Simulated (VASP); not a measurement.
# Mg2Si in VASP: one cell, several levels of theory, part 2 of 2

VASP 6.6.1, plane waves, PAW.

## Step 3: r2SCAN

The input, INCAR:

```
ENCUT = 520.000000
SIGMA = 0.010000
EDIFF = 1.00e-07
ALGO = Normal
METAGGA = R2SCAN
PREC = Accurate
IBRION = -1
ISIF = 2
ISMEAR = 0
NBANDS = 11
NELM = 120
NSW = 0
LASPH = .TRUE.
LCHARG = .FALSE.
LWAVE = .FALSE.
LREAL = .FALSE.
```

The input, KPOINTS:

```
KPOINTS created by Atomic Simulation Environment
0
Gamma
8 8 8
0 0 0
```

The input, KPOINTS_OPT:

```
special points
7
Reciprocal
0.0000000000 0.0000000000 0.0000000000 1
0.5000000000 0.0000000000 0.5000000000 1
0.6250000000 0.2500000000 0.6250000000 1
0.3750000000 0.3750000000 0.7500000000 1
0.5000000000 0.5000000000 0.5000000000 1
0.5000000000 0.2500000000 0.7500000000 1
0.0000000000 0.5000000000 0.5000000000 1
```

The input, POSCAR:

```
Si Mg
 1.0000000000000000
     0.0000000000000000    3.2640320809999999    3.2640320809999999
     3.2640320809999999    0.0000000000000000    3.2640320809999999
     3.2640320809999999    3.2640320809999999    0.0000000000000000
 Si  Mg
   1   2
Cartesian
  0.0000000000000000  0.0000000000000000  0.0000000000000000
  1.6320160404999999  1.6320160404999999  1.6320160404999999
  4.8960481214999998  4.8960481214999998  4.8960481214999998
```

Run with:

```bash
> mpirun -np 1 vasp_std
```

Printed to the terminal (iteration lines stand in OSZICAR):

```text
POSCAR found type information on POSCAR SiMg
 POSCAR found :  2 types and       3 ions
 -----------------------------------------------------------------------------
|                                                                             |
|                                                                             |
|     You enforced a specific xc type in the INCAR file but a different       |
|     I HOPE YOU KNOW WHAT YOU ARE DOING!                                     |
|                                                                             |
 -----------------------------------------------------------------------------

 LDA part: xc-table for (None), standard interpolation
 POSCAR, INCAR and KPOINTS ok, starting setup
 FFT: planning ... GRIDC
 FFT: planning ... GRID_SOFT
 FFT: planning ... GRID
 WAVECAR not read
 entering main loop
 Start KPOINTS_OPT (optional k-point list driver)
k-point batch [1-7\7]
```

OSZICAR:

```text
N       E                     dE             d eps       ncg     rms          rms(c)
DAV:   1    -0.453792883035E+01   -0.45379E+01   -0.26483E+03   638   0.531E+02
DAV:   2    -0.181076261437E+02   -0.13570E+02   -0.12756E+02   821   0.670E+01
DAV:   3    -0.187017321329E+02   -0.59411E+00   -0.59241E+00   810   0.113E+01
DAV:   4    -0.187063505269E+02   -0.46184E-02   -0.46177E-02   759   0.128E+00
DAV:   5    -0.187064112554E+02   -0.60729E-04   -0.60727E-04   790   0.147E-01    0.399E+00
DAV:   6    -0.175825397995E+02    0.11239E+01   -0.10628E+00   704   0.403E+00    0.247E+00
DAV:   7    -0.175763071066E+02    0.62327E-02   -0.35891E-01   709   0.246E+00    0.146E+00
DAV:   8    -0.175878931342E+02   -0.11586E-01   -0.26568E-02   733   0.108E+00    0.346E-01
DAV:   9    -0.175876223036E+02    0.27083E-03   -0.24765E-03   733   0.230E-01    0.502E-02
DAV:  10    -0.175876735323E+02   -0.51229E-04   -0.16765E-04   725   0.775E-02    0.383E-02
DAV:  11    -0.175876761664E+02   -0.26341E-05   -0.12493E-05   747   0.162E-02    0.188E-02
DAV:  12    -0.175876760760E+02    0.90407E-07   -0.24286E-06   734   0.646E-03    0.233E-03
DAV:  13    -0.175876756722E+02    0.40377E-06   -0.40039E-07   707   0.258E-03    0.480E-04
DAV:  14    -0.175876756200E+02    0.52187E-07   -0.95261E-09   391   0.596E-04
   1 F= -.17587676E+02 E0= -.17587676E+02  d E =-.262427E-16
       N       E                     dE             ncg
DAV:   1     0.358129551264E+03   -0.15366E+04      154
DAV:   2     0.262779498525E+03   -0.95350E+02      197
DAV:   3     0.258812049589E+03   -0.39674E+01      203
DAV:   4     0.258784580623E+03   -0.27469E-01      228
DAV:   5     0.258784298184E+03   -0.28244E-03      183
DAV:   6     0.258784292942E+03   -0.52419E-05      225
DAV:   7     0.258784292829E+03   -0.11268E-06      169
DAV:   8     0.258784292827E+03   -0.26834E-08      209
```

Parts of OUTCAR:

```text
k-points           NKPTS =     29   k-points in BZ     NKDIM =     29   number of bands    NBANDS=     11

   NELECT =       8.0000    total number of electrons

   dimension x,y,z NGX =    36 NGY =   36 NGZ =   36
   dimension x,y,z NGXF=    72 NGYF=   72 NGZF=   72

  energy-cutoff  :      520.00
  volume of cell :       69.55
      direct lattice vectors                 reciprocal lattice vectors
     0.000000000  3.264032081  3.264032081    -0.153184769  0.153184769  0.153184769
     3.264032081  0.000000000  3.264032081     0.153184769 -0.153184769  0.153184769
     3.264032081  3.264032081  0.000000000     0.153184769  0.153184769 -0.153184769

 k-points in reciprocal lattice and weights: KPOINTS created by Atomic Simulation Env
   0.00000000  0.00000000  0.00000000       0.002
   0.12500000  0.00000000  0.00000000       0.016
   0.25000000  0.00000000  0.00000000       0.016
   0.37500000  0.00000000  0.00000000       0.016
   0.50000000  0.00000000  0.00000000       0.008
   0.12500000  0.12500000  0.00000000       0.012
   0.25000000  0.12500000  0.00000000       0.047
   0.37500000  0.12500000  0.00000000       0.047
[... 21 more k-points ...]

 E-fermi :   3.0886

 k-point     1 :       0.0000    0.0000    0.0000
  band No.  band energies     occupation
      1      -6.1275      2.00000
      2       3.0358      2.00000
      3       3.0358      2.00000
      4       3.0358      2.00000
      5       4.9724      0.00000
      6       5.7446      0.00000
      7       5.7446      0.00000
      8       5.7446      0.00000
      9       8.8993      0.00000
     10       8.8993      0.00000
     11       9.7360      0.00000

 k-point     2 :       0.1250    0.0000    0.0000
  band No.  band energies     occupation
      1      -5.9920      2.00000
      2       1.9136      2.00000
      3       2.8823      2.00000
      4       2.8823      2.00000
      5       5.1817      0.00000
      6       6.0165      0.00000
      7       6.0165      0.00000
      8       6.4243      0.00000
      9       8.3430      0.00000
     10       8.3430      0.00000
     11      10.1018      0.00000

 k-point     3 :       0.2500    0.0000    0.0000
  band No.  band energies     occupation
      1      -5.6091      2.00000
      2       0.3013      2.00000
      3       2.6035      2.00000
      4       2.6035      2.00000
      5       4.8163      0.00000
      6       6.2250      0.00000
      7       6.2250      0.00000
      8       8.0063      0.00000
      9       8.3221      0.00000
     10       8.3221      0.00000
     11       9.5353      0.00000

 k-point     4 :       0.3750    0.0000    0.0000
  band No.  band energies     occupation
      1      -5.0878      2.00000
      2      -1.0233      2.00000
      3       2.3972      2.00000
      4       2.3972      2.00000
      5       4.5206      0.00000
      6       5.9535      0.00000
      7       5.9535      0.00000
      8       8.5588      0.00000
      9       9.5425      0.00000
     10       9.5425      0.00000
     11      10.2247      0.00000

 k-point     5 :       0.5000    0.0000    0.0000
  band No.  band energies     occupation
      1      -4.7863      2.00000
      2      -1.5999      2.00000
      3       2.3251      2.00000
      4       2.3251      2.00000
      5       4.4169      0.00000
      6       5.8058      0.00000
      7       5.8058      0.00000
      8       8.4380      0.00000
      9      11.2967      0.00000
     10      11.2967      0.00000
     11      11.4471      0.00000

 k-point     6 :       0.1250    0.1250    0.0000
  band No.  band energies     occupation
      1      -5.9467      2.00000
      2       2.0602      2.00000
      3       2.5471      2.00000
      4       2.5471      2.00000
      5       5.2521      0.00000
      6       5.9134      0.00000
      7       6.4946      0.00000
      8       6.4946      0.00000
      9       7.5568      0.00000
     10       9.1291      0.00000
     11      10.6096      0.00000

 k-point     7 :       0.2500    0.1250    0.0000
  band No.  band energies     occupation
      1      -5.6445      2.00000
      2       0.7954      2.00000
      3       2.2075      2.00000
      4       2.2606      2.00000
      5       5.1747      0.00000
      6       6.0572      0.00000
      7       6.5098      0.00000
      8       6.9738      0.00000
      9       8.3842      0.00000
     10       9.1693      0.00000
     11      10.5240      0.00000

 k-point     8 :       0.3750    0.1250    0.0000
  band No.  band energies     occupation
      1      -5.1571      2.00000
      2      -0.5614      2.00000
      3       1.8482      2.00000
      4       2.0313      2.00000
      5       4.9811      0.00000
      6       6.0362      0.00000
      7       6.7487      0.00000
      8       7.1249      0.00000
      9       9.6820      0.00000
     10      10.1437      0.00000
     11      10.4685      0.00000

 k-point     9 :       0.5000    0.1250    0.0000
  band No.  band energies     occupation
      1      -4.7353      2.00000
      2      -1.4073      2.00000
      3       1.5189      2.00000
      4       2.0599      2.00000
      5       4.8848      0.00000
      6       5.8477      0.00000
      7       6.3784      0.00000
      8       8.5788      0.00000
      9       9.7058      0.00000
     10      11.1203      0.00000
     11      11.5429      0.00000

 k-point    10 :      -0.3750    0.1250    0.0000
  band No.  band energies     occupation
      1      -4.8415      2.00000
      2      -1.2098      2.00000
      3       1.3793      2.00000
      4       2.2765      2.00000
      5       5.0338      0.00000
      6       5.9200      0.00000
      7       6.2388      0.00000
      8       8.7987      0.00000
      9       9.1645      0.00000
     10      10.2798      0.00000
     11      11.1534      0.00000

 k-point    11 :      -0.2500    0.1250    0.0000
  band No.  band energies     occupation
      1      -5.3336      2.00000
      2      -0.1329      2.00000
      3       1.4897      2.00000
      4       2.6129      2.00000
      5       5.3504      0.00000
      6       6.2336      0.00000
      7       6.3431      0.00000
      8       7.6324      0.00000
      9       7.7157      0.00000
     10      10.3370      0.00000
     11      10.5159      0.00000

 k-point    12 :      -0.1250    0.1250    0.0000
  band No.  band energies     occupation
      1      -5.7730      2.00000
      2       1.1518      2.00000
      3       1.9975      2.00000
      4       2.9058      2.00000
      5       5.6042      0.00000
      6       6.0592      0.00000
      7       6.1490      0.00000
      8       7.0530      0.00000
      9       7.4964      0.00000
     10       8.9354      0.00000
     11      10.8358      0.00000

 k-point    13 :       0.2500    0.2500    0.0000
  band No.  band energies     occupation
      1      -5.4314      2.00000
      2       0.6361      2.00000
      3       1.8027      2.00000
      4       1.8027      2.00000
      5       4.4391      0.00000
      6       5.1088      0.00000
      7       7.9713      0.00000
      8       7.9713      0.00000
      9       8.4908      0.00000
     10       9.8176      0.00000
     11      12.1895      0.00000

 k-point    14 :       0.3750    0.2500    0.0000
  band No.  band energies     occupation
      1      -5.0191      2.00000
      2      -0.2285      2.00000
      3       1.2161      2.00000
      4       1.5787      2.00000
      5       4.3651      0.00000
      6       5.0850      0.00000
      7       7.8639      0.00000
      8       8.1763      0.00000
      9      10.3073      0.00000
     10      10.7055      0.00000
     11      11.9254      0.00000

 k-point    15 :       0.5000    0.2500    0.0000
  band No.  band energies     occupation
      1      -4.5839      2.00000
      2      -0.9703      2.00000
      3       0.5118      2.00000
      4       1.5879      2.00000
      5       4.2898      0.00000
      6       6.3948      0.00000
      7       7.6424      0.00000
      8       7.7653      0.00000
      9      10.8123      0.00000
     10      11.1353      0.00000
     11      12.2703      0.00000

 k-point    16 :      -0.3750    0.2500    0.0000
  band No.  band energies     occupation
      1      -4.5138      2.00000
      2      -1.0262      2.00000
      3       0.1086      2.00000
      4       1.8257      2.00000
      5       4.5319      0.00000
      6       7.2415      0.00000
      7       7.4597      0.00000
      8       8.3146      0.00000
      9       9.0673      0.00000
     10       9.4925      0.00000
     11      11.9781      0.00000

[... the tables of k-points 17 to 29 left out ...]

  Total       -1.9882836     -1.9882836     -1.9882836      0.0000000      0.0000000     -0.0000000
  in kB      -45.8031825    -45.8031825    -45.8031825      0.0000000      0.0000000     -0.0000000
  external PRESSURE =     -45.8031825 kB  Pullay stress =       0.0000000 kB

 POSITION                                       TOTAL-FORCE (eV/Angst)
 -----------------------------------------------------------------------------------
      0.00000      0.00000      0.00000         0.000000      0.000000     -0.000000
      1.63202      1.63202      1.63202         0.000000      0.000000      0.000000
      4.89605      4.89605      4.89605        -0.000000     -0.000000     -0.000000
 -----------------------------------------------------------------------------------
    total drift:                               -0.000000     -0.000000     -0.000000

  FREE ENERGIE OF THE ION-ELECTRON SYSTEM (eV)
  ---------------------------------------------------
  free  energy   TOTEN  =       -17.5876756200 eV

  energy  without entropy=      -17.5876756200  energy(sigma->0) =      -17.58767562
```

Hardware: 1 MPI rank of Intel Xeon Platinum 8488C, shared host.

The levels at the points of KPOINTS_OPT are read from vasprun.xml.

Near the gap, in eV above the top of the last filled band v; c is the band after it:

| point | v−1 | v | c | c+1 |
| --- | --- | --- | --- | --- |
| Γ | 0.00 | 0.00 | 1.94 | 2.71 |
| X | -1.92 | -1.92 | 0.54 | 0.61 |
| U | -3.34 | -1.61 | 0.96 | 3.18 |
| K | -3.34 | -1.61 | 0.96 | 3.18 |
| L | -0.71 | -0.71 | 1.38 | 2.77 |
| W | -3.52 | -2.55 | 2.93 | 3.72 |

The r2SCAN gap is 0.54 eV and indirect (Γ to X), with 1.94 eV as the least direct one. The pressure is -4.58 GPa; the forces vanish within 0.01 eV/Å.

## Step 4: Results

This closing draws on all 2 parts.

```
 level  gap (eV)  pressure (GPa)  unnamed: gap (eV)  unnamed: pressure (GPa)
   PBE      0.29           -3.65              0.30                   -3.53
r2SCAN      0.54           -4.58              0.53                   -4.32
```

**Reading.** The gap spans 0.29 eV (PBE) to 0.54 eV (r2SCAN). The pressure is highest with PBE (-3.7 GPa) and lowest with r2SCAN (-4.6 GPa), which orders the cells that they would relax to. The two programs agree on the gap within 0.02 eV, far less than the spread between functionals. Each program uses its own PAW datasets and cutoff. VASP's cell holds 8 valence electrons and the unnamed code's 24.

Wall times with 3 atoms in the input: PBE single point, 34 s; r2SCAN single point, 78 s. They ran on one MPI rank of Intel Xeon Platinum 8488C. This isn't a like-for-like benchmark. The machines were shared, so the times are rough.
